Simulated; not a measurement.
# Slab of zincblende AlAs (110), 2 layers

The slab is cut from the zincblende crystal, which needn't be the stable phase, as relaxed on PAW files (23.50 Å³/atom), with 16 Å of vacuum and a dipole correction:

```
CELL_PARAMETERS angstrom
4.05065 0.00000 0.00000
0.00000 5.72849 0.00000
0.00000 0.00000 18.02530
ATOMIC_POSITIONS crystal
Al 0.00000 0.87500 0.44382
As 0.50000 0.62500 0.44382
Al 0.50000 0.37500 0.55618
As 0.00000 0.12500 0.55618
```

Level of theory: DFT with PBE, scalar-relativistic, in the program; a Γ-centred 8×5×1 k mesh, Fermi–Dirac smearing of 0.02 eV, no spin polarisation. LAPW: all electrons, basis error target 1 meV/atom; PAW: frozen-core files, cutoff 420 eV.

The bulk energy comes from a cell in the slab's orientation on a 8×5×8 mesh. The surface energy is (E(slab) − N·E(bulk))/2A at zero smearing, the mean of both faces; thin slabs carry quantum-size effects.

Problem. As cut, the LAPW slab lies 2.831 eV above 4 atoms of bulk. What surface energy is that?

Solution. Over two faces of 23.20 Å² it is 61.0 meV/Å², and times 16.02 J/m² per eV/Å² that gives γ = 0.977 J/m².

Problem. What do relaxation and the other method give?

Solution. 

```
method  γ as cut (J/m²)  γ relaxed (J/m²)
  LAPW            0.977             0.568
   PAW            0.978             0.567
```

Problem. How do the spacings between the planes relax?

Solution. From the bottom face up: d12 -26.6 % of 2.025 Å. The outer plane rumples by 0.994 Å.

Problem. Where do the band edges lie?

Solution. On the k mesh: gap 1.98 eV, valence top 5.63 eV below the vacuum level.

Problem. What changes if the vacuum is set to 13 Å?

Solution. LAPW then gives: gap 1.98 eV, valence top 5.63 eV below the vacuum level; PAW: gap 1.98 eV, valence top 5.63 eV below the vacuum level.

Problem. What changes if the images along the normal are cut off in place of the dipole correction?

Solution. LAPW then gives: gap 1.98 eV, valence top 5.63 eV below the vacuum level; PAW: gap 1.98 eV, valence top 5.64 eV below the vacuum level.

Run times: 10 timed runs behind this (inputs of 4 atoms) needed 7.4 s to 1.8 min of wall time each (median 50 s), on one thread of Intel Xeon 6975P-C (Granite Rapids). Launch command: `dft run input.yaml --threads 1 --pin off --max-ram 3584MiB --backend cpu --events-out ev --progress --plain --runs-dir out`. The hosts were shared with other jobs. The program was a development build.
